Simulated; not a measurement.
A relaxed cell of YN is given with its symmetry left out. The cell was reached from a generator's guess, though it ends in a space group that the Crystallography Open Database lists for this formula.

Theory: DFT PBE, scalar-relativistic, plane waves, PAW. Cutoff 420 eV, Γ-centred mesh, Gaussian smearing, no spin polarisation.

```yaml
crystal:
  lattice:
    - [0.00000, 2.45297, 2.45297]
    - [2.45297, 0.00000, 2.45297]
    - [2.45297, 2.45297, 0.00000]
  atoms:
    - { symbol: Y, position: [0.50000, 0.50000, 0.50000] }
    - { symbol: N, position: [0.00000, 0.00000, 0.00000] }
```

The zero of energy is the elements' standard structures at the same level (N₂ as a molecule); no fitted shifts are applied.

Problem. Find its symmetry and describe it.

Solution. Fm-3m (No. 225), the rock salt type. Conventional cell: a = 4.906 Å. Y has 6 N at 2.45 Å; N is surrounded by 6 Y at 2.45 Å.

Problem. What is its formation energy per atom?

Solution. −1.699 eV/atom. Whether it is stable depends on the other phases of the system, which aren't compared here.

Problem. Is it a metal?

Solution. No, the gap on the 12×12×12 mesh is 0.21 eV.

The last run used a 12×12×12 mesh for its 2-atom cell and Gaussian smearing of 0.01 eV. Kohn–Sham gaps at this level usually fall short of measured ones. Small gaps are read on the mesh alone, and bands can cross between its points. A structure relaxed within its symmetry needn't be a true minimum.

Wall times, where recorded: PBE single point (4 atoms), 5.2 s; PBE cell relaxation (2 runs, 2 to 4 atoms), 6.6 to 62 s each. They ran on one thread of Arm Neoverse V1. Launch command: `dft run input.yaml --threads 1 --pin off --max-ram 2560MiB --backend cpu --events-out ev --progress --plain --runs-dir out`. Each time covers all that its run computed. The hosts were shared, and the program was a development build.
